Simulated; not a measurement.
Method: DFT PBE, scalar-relativistic, plane waves, PAW. Settings: cutoff 420 eV, Γ-centred meshes spaced at most about 0.3 Å⁻¹ (2π included), Gaussian smearing. No spin polarisation.

These are static total energies at zero pressure.

Two relaxed structures of YGaC6N6:

1.

```xyz
14
Lattice="0.0000 5.6782 5.6782 5.6782 0.0000 5.6782 5.6782 5.6782 0.0000" Properties=species:S:1:pos:R:3 pbc="T T T"
Y     5.6782    5.6782    5.6782
Ga    0.0000    0.0000    0.0000
C     2.1429    5.6782    5.6782
C     5.6782    2.1429    5.6782
C     5.6782    5.6782    2.1429
C     9.2135    5.6782    5.6782
C     5.6782    9.2135    5.6782
C     5.6782    5.6782    9.2135
N     3.3091    5.6782    5.6782
N     5.6782    3.3091    5.6782
N     5.6782    5.6782    3.3091
N     8.0473    5.6782    5.6782
N     5.6782    8.0473    5.6782
N     5.6782    5.6782    8.0473
```

2.

```xyz
14
Lattice="0.0000 5.7174 5.7174 5.7174 0.0000 5.7174 5.7174 5.7174 0.0000" Properties=species:S:1:pos:R:3 pbc="T T T"
Y     0.0000    0.0000    0.0000
Ga    5.7174    5.7174    5.7174
C     2.5125    5.7174    5.7174
C     5.7174    2.5125    5.7174
C     5.7174    5.7174    2.5125
C     8.9222    5.7174    5.7174
C     5.7174    8.9222    5.7174
C     5.7174    5.7174    8.9222
N     3.6772    5.7174    5.7174
N     5.7174    3.6772    5.7174
N     5.7174    5.7174    3.6772
N     7.7576    5.7174    5.7174
N     5.7174    7.7576    5.7174
N     5.7174    5.7174    7.7576
```

Problem. Which placement of the atoms is lower in energy, and by how much?

Solution. Cell 1 is lower, by 98 meV/atom. The two share one framework of sites and differ in which element sits where. Cell 1 has space group Fm-3m (No. 225), 26.2 Å³/atom and a gap of 4.26 eV on its mesh; cell 2 has space group Fm-3m (No. 225), 26.7 Å³/atom and a gap of 4.50 eV. The shortest distance is 1.17 Å (C–N) in cell 1 and 1.16 Å (C–N) in cell 2. Even the lower one lies +0.07 eV/atom against the reference forms of the elements (uncorrected), a margin that errors in the energy of the gaseous reference can exceed. In cell 1, Y has 6 N at 2.37 Å; Ga has 6 C at 2.14 Å; C is surrounded by 1 N at 1.17 Å and 1 Ga at 2.14 Å; N has 1 C at 1.17 Å and 1 Y at 2.37 Å. In cell 2, Y is surrounded by 6 C at 2.51 Å; around Ga lie 6 N at 2.04 Å; C is surrounded by 1 N at 1.16 Å and 1 Y at 2.51 Å; N has 1 C at 1.16 Å and 1 Ga at 2.04 Å. Both come from invented guesses. Shaken at random and relaxed again, cell 2 came back.

Kohn–Sham gaps at this level usually fall short of measured ones. Cells without such a test can be saddle points.
